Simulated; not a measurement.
**RbYbO2 (NaFeO2 type): zero-pressure volume and bulk modulus with r²SCAN**

An exercise on one series of results from a longer session: the logs are not shown, and one member is left open.

Computed with an electronic-structure code (DFT r²SCAN with U = 4 eV on Yb 4f, scalar-relativistic, plane waves, PAW, unless a step's input says otherwise).

3 further runs of the same task are left out: 1 that didn't finish, 2 set aside as unsound or not needed.

**The structure to begin with**

Symmetry: R-3m, No. 166, trigonal system. The conventional cell has a = 3.413 Å, b = 3.413 Å, c = 19.202 Å, α = 90.00°, β = 90.00°, γ = 120.00°. Around Rb (site symmetry -3m) lie 6 O at 2.86 Å. Yb (site symmetry -3m) is surrounded by 6 O at 2.27 Å. O (site symmetry 3m) has 3 Yb at 2.27 Å and 3 Rb at 2.86 Å as nearest neighbours.

As a file:

```
Rb Yb O
1.0
     1.70670    0.98536    6.40058
    -1.70670    0.98536    6.40058
     0.00000   -1.97072    6.40058
Rb Yb O
1 1 2
Direct
  0.50000 0.50000 0.50000
  0.00000 0.00000 0.00000
  0.27461 0.27461 0.27461
  0.72539 0.72539 0.72539
```

At PBE+U (U_eff = 6 eV on Yb 4f), an earlier run found 3.88 GPa for this cell of 16.146 Å³/atom (8×8×8 mesh), mesh gap 2.10 eV, moments in the atoms' spheres Yb 0.96 μB. The cell is compressed at this level.

Set-up of the first run:

Contents of input.yaml:

```yaml
crystal:
  lattice:
    - [1.7066964437, 0.9853616512, 6.400576013]
    - [-1.7066964437, 0.9853616512, 6.400576013]
    - [0.0, -1.9707233023, 6.400576013]
  atoms:
    - { symbol: Rb, position: [0.5, 0.5, 0.5] }
    - { symbol: Yb, position: [0.0, 0.0, 0.0], spin: 1.05 }
    - { symbol: O, position: [0.2746073659, 0.2746073659, 0.2746073659] }
    - { symbol: O, position: [0.7253926341, 0.7253926341, 0.7253926341] }
basis:
  ecutwfc: 500
  ecutrho_ratio: 4
kpoints:
  mp_grid: { grid: [8, 8, 8] }
hamiltonian:
  xc: r2scan
  hubbard: { sites: [{ species: Yb, l: f, u_eff: 4.0 }] }
scf:
  occupations: { method: gaussian, width: 0.05 }
  lower_state_search: "off"
output:
  forces: true
  stress: true
  eigenvalues: true
  populations: true
magnetization:
  spin_polarized: true
relax:
  f_tol: 0.02
  max_steps: 40
  cell: { stress_tol: 0.2, fix: [volume] }
checkpoint:
  read: start.run
  write: ck
  compress: false
  write_wavefunctions: false
  write_every: 100000
```

start.run holds the state of a PBE+U run on this cell.

Run with:

```
> dft run input.yaml --threads 4 --pin off --max-ram 6144MiB --backend cpu --events-out ev --progress --plain --runs-dir out
```

Steps of the session up to this table: At the given cell; Stepping to 16.295 Å³/atom; Stepping to 16.381 Å³/atom; Volume × 0.98 of the new zero; Volume × 1.02 of the new zero; Volume × 0.96 of the new zero; Volume × 1.04 of the new zero.

One table of the session follows, with a row left open; its other results are not shown here.

It belongs to the step «Energy and pressure against volume». 

| volume (Å³/atom) | energy (meV/atom) | pressure (GPa) |
| --- | --- | --- |
| 15.726 | 8.19 | 4.16 |
| 16.053 | 1.97 | 1.96 |
| 16.381 | 0.00 | 0.00 |
| 16.709 | ? | ? |
| 17.036 | 7.01 | -3.30 |

Q: Estimate the row for volume (Å³/atom) = 16.709 from the others.

Worked estimate for «energy (meV/atom)». A straight line through the neighbours (16.381, 0.00) and (17.036, 7.01) gives 0.00 + (7.01 − 0.00) × (16.709 − 16.381) / (17.036 − 16.381) = 3.51; a parabola fitted to 3 rows on both sides gives 1.69.

As computed: energy (meV/atom): 1.82; pressure (GPa): -1.74. In «energy (meV/atom)» the line misses by +1.69 and the parabola by -0.13.

Wall-clock times with 4 atoms in the input, where recorded: PBE+U fixed-volume relaxation, 32 s; r2SCAN+U fixed-volume relaxation (7 runs), 52 to 69 s each. They ran on 4 threads of Arm Neoverse V1. Each time covers all that its run computed. The hosts were shared with other jobs. The program was a development build.
